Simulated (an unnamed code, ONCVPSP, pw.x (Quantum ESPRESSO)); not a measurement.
Equation-of-state test of one ONCV potential (Mg (Z = 12))

magnesium (Mg), optimised norm-conserving Vanderbilt (ONCV), made with ONCVPSP 4.0.1 (PBEsol, scalar-relativistic). Core [Ne], reference 3s1 (charge +1). Waves: 3s: rc 1.90 bohr, ncon 4, nbas 7, qcut 3.1 1/bohr, 1 projector; p scattering state at 0.17 Ha: rc 1.95 bohr, ncon 4, nbas 8, qcut 4 1/bohr, 2 projectors, debl 3.4 Ha; d scattering state at 0.35 Ha: rc 1.85 bohr, ncon 4, nbas 8, qcut 5.6 1/bohr, local. Local part: the d channel. Core correction: polynomial model core, fcfact 0.3.

In the p channel the program set the typed energies aside and used 0.050, 3.450 Ha.

Atomic tests: cutoffs needed: 4.1 Ha and 8.2 Ha (the cutoffs (Ha) at which the residual kinetic energy of the hardest occupied pseudo-wave falls to 1 and 0.1 mHa per electron) The cutoffs count occupied waves only; projector 2 of the p channel, the hardest unoccupied one, needs 63 Ha at the loose tolerance.; ghost test: no bound ghost flagged; GHOST(+) flagged for s at 19.5 eV; largest excitation error: +15 meV (all-electron minus pseudo) for 3s0 3p1, out of 4 test configurations.

Crystal test: diamond Mg in pw.x 7.5, no spin, 8³ k-points, Fermi–Dirac smearing 0.01 Ry, cutoffs 50/200 Ry. The reference is all-electron LAPW (unnamed code) with the same functional, mesh and smearing; V0 and B0 come from Birch–Murnaghan fits to the pressures at five volumes. Errors are pseudo minus all-electron; Δ is the rms difference of the E(V) curves that follow from these fits, minima aligned, over ±6 % about the mean V0. Mesh and smearing are coarse, so the numbers serve the comparison and aren't converged zero-temperature values; the lattice is a test structure that the element need not adopt.

All-electron: a0 = 6.780 Å (V0 = 38.96 Å³/atom), B0 = 11.9 GPa.

**Question.** How far does the potential miss the all-electron equation of state?

**Answer.** mean pressure error (GPa): -0.25; a0 (Å): 6.733; a0 error (%): -0.69; B0 error (%): +4.1; Δ (meV/atom): 2.1. This is a poor potential for the solid. The generator flags a localised state at positive energy (s at 19 eV).

| V (Å³/atom) | P all-electron (GPa) | P pseudo (GPa) |
| --- | --- | --- |
| 37.049 | 0.66 | 0.39 |
| 38.024 | 0.30 | 0.04 |
| 38.999 | -0.01 | -0.26 |
| 39.974 | -0.29 | -0.52 |
| 40.949 | -0.54 | -0.76 |

**Question.** At the middle volume, how do free energy and pressure move when the wave cutoff is lowered (ecutrho kept at four times it)?

**Answer.**

```json
{"cutoff (Ry)": "22", "shift of F (meV/atom)": "+1.6", "shift of P (GPa)": "+0.00"}
{"cutoff (Ry)": "30", "shift of F (meV/atom)": "+1.0", "shift of P (GPa)": "+0.00"}
{"cutoff (Ry)": "40", "shift of F (meV/atom)": "+0.2", "shift of P (GPa)": "+0.01"}
```

Input at the middle volume:

```
&control
  calculation='scf', prefix='x', pseudo_dir='./', outdir='./tmp', tstress=.true., disk_io='none'
/
&system
  ibrav=0, nat=2, ntyp=1, ecutwfc=50, ecutrho=200, nbnd=9,
  occupations='smearing', smearing='fd', degauss=0.01
/
&electrons
  conv_thr=1e-09, mixing_beta=0.4, electron_maxstep=70
/
ATOMIC_SPECIES
Mg 1.0 Mg.UPF
CELL_PARAMETERS angstrom
  0.00000000 3.39118246 3.39118246
  3.39118246 0.00000000 3.39118246
  3.39118246 3.39118246 0.00000000
ATOMIC_POSITIONS crystal
Mg 0.0000 0.0000 0.0000
Mg 0.2500 0.2500 0.2500
K_POINTS automatic
8 8 8 0 0 0
```

```bash
pw.x < Mg.scf.in > Mg.scf.out
```

Lines of the output:

```
Message from routine setup:
     using ibrav=0 with symmetry is DISCOURAGED, use correct ibrav instead
     lattice parameter (alat)  =       9.0629  a.u.
     unit-cell volume          =     526.3566 (a.u.)^3
     number of electrons       =         4.00
     number of Kohn-Sham states=            9
     kinetic-energy cutoff     =      50.0000  Ry
     charge density cutoff     =     200.0000  Ry
     scf convergence threshold =      1.0E-09
     Exchange-correlation= PBESOL
     number of k points=    29  Fermi-Dirac smearing, width (Ry)=  0.0100
     iteration #  1     ecut=    50.00 Ry     beta= 0.40
     total energy              =      -4.69208557 Ry
     estimated scf accuracy    <       0.03659533 Ry
     iteration #  2     ecut=    50.00 Ry     beta= 0.40
     total energy              =      -4.68854608 Ry
     estimated scf accuracy    <       0.01163548 Ry
     iteration #  3     ecut=    50.00 Ry     beta= 0.40
     total energy              =      -4.68932154 Ry
     estimated scf accuracy    <       0.00014208 Ry
     iteration #  4     ecut=    50.00 Ry     beta= 0.40
     total energy              =      -4.68934172 Ry
     estimated scf accuracy    <       0.00007242 Ry
     iteration #  5     ecut=    50.00 Ry     beta= 0.40
     total energy              =      -4.68934136 Ry
     estimated scf accuracy    <       0.00000916 Ry
     iteration #  6     ecut=    50.00 Ry     beta= 0.40
     total energy              =      -4.68934214 Ry
     estimated scf accuracy    <       0.00000129 Ry
     iteration #  7     ecut=    50.00 Ry     beta= 0.40
     total energy              =      -4.68934216 Ry
     estimated scf accuracy    <       0.00000073 Ry
     iteration #  8     ecut=    50.00 Ry     beta= 0.40
     total energy              =      -4.68934218 Ry
     estimated scf accuracy    <       0.00000006 Ry
     iteration #  9     ecut=    50.00 Ry     beta= 0.40
     total energy              =      -4.68934219 Ry
     estimated scf accuracy    <       0.00000008 Ry
     iteration # 10     ecut=    50.00 Ry     beta= 0.40
     total energy              =      -4.68934219 Ry
     estimated scf accuracy    <          3.8E-09 Ry
     iteration # 11     ecut=    50.00 Ry     beta= 0.40
     the Fermi energy is     0.7038 ev
!    total energy              =      -4.68934219 Ry
     estimated scf accuracy    <          7.7E-12 Ry
     smearing contrib. (-TS)   =      -0.00555267 Ry
     The total energy is F=E-TS. E is the sum of the following terms:
     one-electron contribution =       1.45598966 Ry
     hartree contribution      =       0.10980074 Ry
     xc contribution           =      -2.88724737 Ry
     ewald contribution        =      -3.36233255 Ry
     convergence has been achieved in  11 iterations
          total   stress  (Ry/bohr**3)                   (kbar)     P=       -2.58
     Message from routine punch:
     Nothing written, as per user request (disk_io='none')
```

The run at the middle volume (29 k-points, 11 iterations) took about 27 s on one core of a shared host (Intel(R) Xeon(R) Platinum 8259CL CPU @ 2.50GHz, 96 threads, 755 GiB, load 58).
